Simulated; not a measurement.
Method: DFT PBE, scalar-relativistic, plane waves, PAW. Settings: cutoff 420 eV, Γ-centred meshes spaced at most about 0.3 Å⁻¹, and about 0.25 Å⁻¹ or finer for metals (2π included), Gaussian smearing. No spin polarisation.

Each guess is relaxed in cell and atoms at zero pressure, on a coarse mesh first where it starts far from rest and then on a converged one. The steps can't lower the symmetry of the start, but it can rise. Energies are static (0 K, no zero-point motion).

Two unrelaxed guesses for As3Se2:

A.

```cif
data_structure
_symmetry_space_group_name_H-M 'P321'
_symmetry_Int_Tables_number 150
_cell_length_a 4.3899
_cell_length_b 4.3899
_cell_length_c 6.8563
_cell_angle_alpha 90.000
_cell_angle_beta 90.000
_cell_angle_gamma 120.000
_cell_volume 114.43
loop_
_atom_site_label
_atom_site_type_symbol
_atom_site_symmetry_multiplicity
_atom_site_Wyckoff_symbol
_atom_site_fract_x
_atom_site_fract_y
_atom_site_fract_z
_atom_site_occupancy
As1 As 3 e 0.25000 0.25000 0.00000 1
Se1 Se 2 d 0.33333 0.66667 0.25000 1
```

B.

```cif
data_structure
_symmetry_space_group_name_H-M 'P-6m2'
_symmetry_Int_Tables_number 187
_cell_length_a 4.8411
_cell_length_b 4.8411
_cell_length_c 5.9447
_cell_angle_alpha 90.000
_cell_angle_beta 90.000
_cell_angle_gamma 120.000
_cell_volume 120.65
loop_
_atom_site_label
_atom_site_type_symbol
_atom_site_symmetry_multiplicity
_atom_site_Wyckoff_symbol
_atom_site_fract_x
_atom_site_fract_y
_atom_site_fract_z
_atom_site_occupancy
As1 As 2 g 0.00000 0.00000 0.74540 1
As2 As 1 e 0.66667 0.33333 0.00000 1
Se1 Se 1 f 0.66667 0.33333 0.50000 1
Se2 Se 1 c 0.33333 0.66667 0.00000 1
```

Question: Which guess leads to the lower structure, and by how much?

Answer: A ends lower, by 164 meV/atom. A: P321 at 22.9 Å³/atom → P321 at 29.7 Å³/atom; B: P-6m2 at 24.1 Å³/atom → P-6m2 at 22.3 Å³/atom. Counting Se atoms around As (those within 1.25 times the shortest such distance or 1.15 times the sum of covalent radii; the shortest distance is added where it is long for a bond; a slash parts the counts of unlike sites), the end of A has As 2 and the end of B has As 5/6 from 3.0 Å. The end of B holds As–As pairs (shortest 2.52 Å); in the end of A the shortest As–As distance is 2.68 Å, near bonding range too. End of A. Conventional cell: a = 5.336 Å, c = 6.020 Å. As is surrounded by 4 As at 2.68 Å and 2 Se at 2.70 Å; Se has 3 As at 2.70 Å. End of B. Conventional cell: a = 4.749 Å, c = 5.697 Å. As on a site of symmetry 3m has 1 As at 2.52 Å, 6 Se at 3.02–3.17 Å and 4 As at 3.17–3.18 Å; As on a site of symmetry -6m2 is surrounded by 5 Se at 2.74–2.85 Å and 6 As at 3.17 Å; around Se on its first site lie 8 As at 2.85–3.02 Å; 1 more site not described.

Ends held by symmetry can be saddle points. Neither end is the lowest form computed: that has space group C2/m (No. 12) and lies 0.37 eV/atom below the better end. Even the lowest of the cells shown lies +0.32 eV/atom against the elements. No dispersion correction is applied, so the spacing and binding between layers, chains or molecules are poorly described (P321), and this can change margins and order among such cells. In P-6m2, P321 an odd number of electrons in the primitive cell allows no gap without spin; a larger cell or a magnetic state could open one. Some types were kept out of the candidates beforehand, so the set may lack a known form.
